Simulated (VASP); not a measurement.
# Si2N (P6/mmm) in VASP: a series of runs

The runs below take Si2N through single point, with PBE.

Program: VASP 6.6.1. These are calculated values, not measurements. Logs are shortened: lines on timing, memory, paths and dates and some standing lists are left out, and cuts for length are marked.

## Step 1: The structure

It takes space group P6/mmm (No. 191, hexagonal). Conventional cell: a = 3.399 Å, b = 3.399 Å, c = 3.589 Å, α = 90.00°, β = 90.00°, γ = 120.00°. Around Si (site symmetry -6m2) lie 3 Si at 1.96 Å. N (site symmetry 6/mmm) is surrounded by 12 Si at 2.66 Å.

The cell was built by a generator and needn't be a form met in nature.

## Step 2: Single point, PBE

Contents of INCAR:

```
ALGO = Normal ; EDIFF = 1E-6
ENCUT = 520 ; GGA = PE
ISIF = 2 ; ISMEAR = -1
LASPH = True ; LCHARG = True
LELF = True ; LREAL = False
LVHAR = True ; LWAVE = False
NBANDS = 14 ; NELM = 60
PREC = Accurate ; SIGMA = 0.1
```

Contents of KPOINTS:

```
k-points
0
Gamma
  6 6 5
```

Contents of POSCAR:

```
Si2N
1.0
    3.3986730000      0.0000000000      0.0000000000
   -1.6993370000      2.9433380000      0.0000000000
    0.0000000000      0.0000000000      3.5885750000
Si N
2 1
Direct
    0.3333000000      0.6667000000      0.5000000000
    0.6666000000      0.3333000000      0.5000000000
    0.0000000000      0.0000000000      0.0000000000
```

Potentials or basis: VASP PAW PBE potentials, release 64 (Si, N).

Started as:

```console
$ cat potpaw_PBE.64/Si/POTCAR potpaw_PBE.64/N/POTCAR > POTCAR
$ mpirun -np 1 vasp_std > vasp.out
```

OUTCAR:

```text
EDIFF = 1E-6
   ENCUT = 520
   GGA = PE
   ISIF = 2
   ISMEAR = -1
   LASPH = True
   LREAL = False
   NELM = 60
   PREC = Accurate

 ion  position               nearest neighbor table
   1  0.333  0.667  0.500-   2 1.96   2 1.96   2 1.96
   2  0.667  0.333  0.500-   1 1.96   1 1.96   1 1.96
   3  0.000  0.000  0.000-

  LATTYP: Found a hexagonal cell.
 ALAT       =     3.3986730000
 C/A-ratio  =     1.0558753372

  Lattice vectors:

 A1 = (   3.3986730000,   0.0000000000,   0.0000000000)
 A2 = (  -1.6993370000,   2.9433380000,   0.0000000000)
 A3 = (   0.0000000000,   0.0000000000,   3.5885750000)

Analysis of symmetry for initial positions (statically):
=====================================================================
 Subroutine PRICEL returns:
 Original cell was already a primitive cell.

 Routine SETGRP: Setting up the symmetry group for a
 hexagonal supercell.

 Subroutine GETGRP returns: Found  4 space group operations
 (whereof  4 operations were pure point group operations)
 out of a pool of 24 trial point group operations.

The static configuration has the point symmetry C_2v.

Analysis of symmetry for dynamics (positions and initial velocities):
=====================================================================
 Subroutine PRICEL returns:
 Original cell was already a primitive cell.

 Routine SETGRP: Setting up the symmetry group for a
 hexagonal supercell.

 Subroutine GETGRP returns: Found  4 space group operations
 (whereof  4 operations were pure point group operations)
 out of a pool of 24 trial point group operations.

The dynamic configuration has the point symmetry C_2v.

 Subroutine INISYM returns: Found  4 space group operations
 (whereof  4 operations are pure point group operations),
 and found     1 'primitive' translations

----------------------------------------------------------------------------------------

                                     Primitive cell

  volume of cell :      35.8981

  direct lattice vectors                    reciprocal lattice vectors
     3.398673000  0.000000000  0.000000000     0.294232484  0.169875205  0.000000000
    -1.699337000  2.943338000  0.000000000     0.000000000  0.339750311  0.000000000
     0.000000000  0.000000000  3.588575000     0.000000000  0.000000000  0.278662143
[... 89 lines left out ...]
   NSW    =      0    number of steps for IOM
   IBRION =     -1    ionic relax: 0-MD 1-quasi-New 2-CG
   NFREE  =      0    steps in history (QN), initial steepest desc. (CG)
   ISIF   =      2    stress and relaxation
   ISYM   =      2    0-nonsym 1-usesym 2-fastsym
   POTIM  = 0.5000    time-step for ionic-motion
   TEBEG  =    0.0;   TEEND  =   0.0 temperature during run
   PSTRESS=    0.0 pullay stress
   NELECT =      13.0000    total number of electrons
   NUPDOWN=      -1.0000    fix difference up-down
   EMIN   =  10.00;   EMAX   =-10.00  energy-range for DOS
   EFERMI =   0.00;   METHOD = LEGACY
   ISMEAR =    -1;   SIGMA  =   0.10  broadening in eV -4-tet -1-fermi 0-gaus
   EFERMI_NEDOS =   21; number of points for ismear=-14 and -15
   IALGO  =     38    algorithm
   IMIX   =      4    mixing-type and parameters
     AMIX     =   0.40;   BMIX     =  1.00
     AMIX_MAG =   1.60;   BMIX_MAG =  1.00
  volume/ion in A,a.u.               =      11.97        80.75
  Fermi-wavevector in a.u.,A,eV,Ry     =   1.166896  2.205113 18.526318  1.361646
  Thomas-Fermi vector in A             =   2.303403
   LORBIT       =      0    0 simple, 1 ext, 2 COOP (PROOUT), +10 PAW based schemes
   GGA     = PE    functional components
   LHFCALC =     F    Hartree Fock is set to
   AEXX    =    0.0000 exact exchange contribution
   IVDW    =     0    specifies the selected vdW correction
   LEPSILON=     F    determine dielectric tensor
   LRPA    =     F    only Hartree local field effects (RPA)
 non-spin polarized calculation
  energy-cutoff  :      520.00
  volume of cell :       35.90
 maximum number of plane-waves:       985
 NGX is ok and might be reduce to    28
   NGX = 13   NGY = 13   NGZ = 13

 number of electron      13.0000000 magnetization

 Free energy of the ion-electron system (eV)
  ---------------------------------------------------
  ext. energy  EPLUGINS =         0.00000000
  ---------------------------------------------------
  free energy    TOTEN  =       -11.99275819 eV

  energy without entropy =      -11.95437845  energy(sigma->0) =      -11.97356832

 E-fermi :   8.2909     XC(G=0): -11.1970

 val. band max:        8.2167149181   @ k =   0.0000   0.1667   0.2000
 cond. band min:       8.3906635337   @ k =   0.1667   0.0000   0.0000
 fundamental gap:      0.1739486156
 Fermi energy:         8.2909161179

 k-point     1 :       0.0000    0.0000    0.0000
  band No.  band energies     occupation
      1      -7.5155      2.00000
      2      -0.8705      2.00000
      3       3.6812      2.00000
      4       6.6977      2.00000
      5       6.6982      2.00000
      6       6.9354      2.00000
      7       6.9371      2.00000
      8      11.9408      0.00000
      9      12.5258      0.00000
     10      13.3303      0.00000
     11      13.8096      0.00000
     12      13.8108      0.00000
     13      19.4598      0.00000
     14      19.4618      0.00000
[... 377 lines left out ...]
      1      -5.1699      2.00000
      2      -1.8140      2.00000
      3       0.7365      2.00000
      4       3.0771      2.00000
      5       5.6209      2.00000
      6       7.2935      1.99991
      7       7.5384      1.99892
      8      11.1763      0.00000
      9      11.7303      0.00000
     10      12.9661      0.00000
     11      16.3669      0.00000
     12      17.5385      0.00000
     13      18.6061      0.00000
     14      20.3235      0.00000

 [... further k-points ...]
[... 5 lines left out ...]
  --------------------------------------------------------------------------------------
  -------------------------------------------------------------------------------------
  Total       20.2864240     20.3099789     -3.3555734     -0.0000035      0.0000000      0.0000000
  in kB      905.4084317    906.4597149   -149.7634293     -0.0001540      0.0000000      0.0000000
  external PRESSURE =     554.0349058 kB  Pullay stress =       0.0000000 kB

 VOLUME and BASIS-vectors are now :
 -----------------------------------------------------------------------------
  energy-cutoff  :      520.00
  volume of cell :       35.90
      direct lattice vectors                 reciprocal lattice vectors
     3.398673000  0.000000000  0.000000000     0.294232484  0.169875205  0.000000000
    -1.699337000  2.943338000  0.000000000     0.000000000  0.339750311  0.000000000
     0.000000000  0.000000000  3.588575000     0.000000000  0.000000000  0.278662143

 POSITION                                       TOTAL-FORCE (eV/Angst)
 -----------------------------------------------------------------------------------
     -0.00017      1.96232      1.79429        -0.000479     -0.008946      0.000000
      1.69917      0.98101      1.79429        -0.000479      0.008946      0.000000
      0.00000      0.00000      0.00000         0.000957     -0.000000      0.000000
 -----------------------------------------------------------------------------------
    total drift:                               -0.000000     -0.000000     -0.000000

  FREE ENERGIE OF THE ION-ELECTRON SYSTEM (eV)
  ---------------------------------------------------
  free  energy   TOTEN  =       -11.9927581888 eV

  energy  without entropy=      -11.9543784520  energy(sigma->0) =      -11.97356832
```

stdout:

```text
POSCAR found type information on POSCAR SiN
 POSCAR found :  2 types and       3 ions
 scaLAPACK will be used
 LDA part: xc-table for (Slater+PW92), standard interpolation
 POSCAR, INCAR and KPOINTS ok, starting setup
 FFT: planning ... GRIDC
 FFT: planning ... GRID_SOFT
 FFT: planning ... GRID
 WAVECAR not read
 entering main loop
```

Run time: 25 s. Hardware: 1 thread of Intel Xeon Platinum 8488C (Sapphire Rapids), shared host; peak memory 0.15 GiB.

Results:

| Property | Result |
| --- | --- |
| Free energy | -11.9928 eV |
| Pressure | 55.4 GPa |
| Largest force | 0.009 eV/Å |
| Band gap on the k mesh | none (metal or under the smearing width) |

Forces on the atoms (eV/Å):
```
Si   0.000 -0.009  0.000
Si   0.000  0.009  0.000
N    0.001  0.000  0.000
```

Caveat: the pressure on the cell as given is tens of GPa.

## Step 3: Single point, PBE

Contents of INCAR:

```
SYSTEM = Si2N
ALGO = Normal ; EDIFF = 1E-7
ENCUT = 520 ; GGA = PE
ISIF = 2 ; ISMEAR = -1
LASPH = .TRUE. ; LCHARG = .FALSE.
LREAL = .FALSE. ; LWAVE = .FALSE.
NBANDS = 14 ; NELM = 100
PREC = Accurate ; SIGMA = 0.1
```

Contents of KPOINTS:

```
k-points
0
G
  6 6 5
  0 0 0
```

POSCAR is that of step 2.

Potentials or basis: VASP PAW PBE potentials, release 64 (Si, N).

Started as:

```console
$ cat potpaw_PBE.64/Si/POTCAR potpaw_PBE.64/N/POTCAR > POTCAR
$ mpirun -np 1 vasp_std > vasp.out
```

Run time: 23 s. Hardware: 1 thread of Intel Xeon Platinum 8488C (Sapphire Rapids), shared host; peak memory 0.15 GiB.

It converged, with:

| Item | Value |
| --- | --- |
| Free energy | -11.9928 eV |
| Pressure | 55.4 GPa |
| Largest force | 0.009 eV/Å |
| Band gap on the k mesh | none (metal or under the smearing width) |

Forces in eV/Å, atoms in the order of the input:
```
Si   0.000 -0.009  0.000
Si   0.000  0.009  0.000
N    0.001  0.000  0.000
```

Stress tensor (GPa, compression positive):
```
 90.54   0.00   0.00
  0.00  90.65   0.00
  0.00   0.00 -14.98
```

Levels at points of the mesh, in eV from the Fermi level:
```csv
k point,band 3,band 4,band 5,band 6,band 7,band 8,band 9,band 10
"(0.00, 0.00, 0.00)",-4.61,-1.59,-1.59,-1.36,-1.35,3.65,4.24,5.04
"(0.50, 0.00, 0.00)",-6.65,-4.42,-2.36,-0.65,0.48,1.13,1.61,5.07
"(0.00, 0.50, 0.00)",-6.66,-4.42,-2.36,-0.65,0.48,1.13,1.61,5.07
```

Caveat: the pressure on the cell as given is tens of GPa.

(Part 1 of 2 ends here.)
